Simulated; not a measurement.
Ribbons are cut from the relaxed MgO monolayer (P-6m2, bond 1.91 Å, gap on the mesh 3.38 eV); N counts dimer lines (armchair) or zigzag chains, and the edge energy is per length, the mean of both edges over the sheet. Caps count from half an H2 molecule.

Theory: DFT PBE, scalar-relativistic, plane waves, PAW.

Settings: cutoff 420 eV, Γ-centred mesh 1×1×16 on the computed 8-atom cell, Gaussian smearing of 0.05 eV; collinear spin from starting moments 1 0 1 1 0 1 0 0 μB.

Start (zigzag, N = 3 with H caps, edge spins started parallel):

```yaml
crystal:
  lattice:
    - [18.40000, 0.00000, 0.00000]
    - [0.00000, 9.30000, 0.00000]
    - [0.00000, 0.00000, 3.30161]
  atoms:
    - { symbol: Mg, position: [0.35012, 0.50000, 0.00000] }
    - { symbol: Mg, position: [0.50552, 0.50000, 0.50000] }
    - { symbol: Mg, position: [0.66091, 0.50000, 0.00000] }
    - { symbol: O, position: [0.29832, 0.50000, 0.50000] }
    - { symbol: O, position: [0.45372, 0.50000, 0.00000] }
    - { symbol: O, position: [0.60912, 0.50000, 0.50000] }
    - { symbol: H, position: [0.75439, 0.50000, 0.00000] }
    - { symbol: H, position: [0.24561, 0.50000, 0.50000] }
```

Q: Give the relaxed structure and its energy.

A: The free energy falls by 12 meV/atom.

```
edge energy (eV/Å)               : 0.266
period (Å)                       : 3.279
gap on the mesh (eV)             : 0
size of the moment (μB per cell) : 0.07
```

Relaxed structure:
```
Mg O H
1.0
    18.40000    0.00000    0.00000
     0.00000    9.30000    0.00000
     0.00000    0.00000    3.27858
Mg O H
3 3 2
Direct
  0.34942 0.50000 0.00000
  0.50743 0.50000 0.50000
  0.66589 0.50000 0.00000
  0.29405 0.50000 0.50000
  0.45009 0.50000 0.00000
  0.60872 0.50000 0.50000
  0.76062 0.50000 0.00000
  0.24149 0.50000 0.50000
```

It took 97 s on 4 threads of Intel(R) Xeon(R) Platinum 8259CL CPU @ 2.50GHz (Skylake/Cascade Lake), with other jobs on the host, peak memory 1.1 GiB.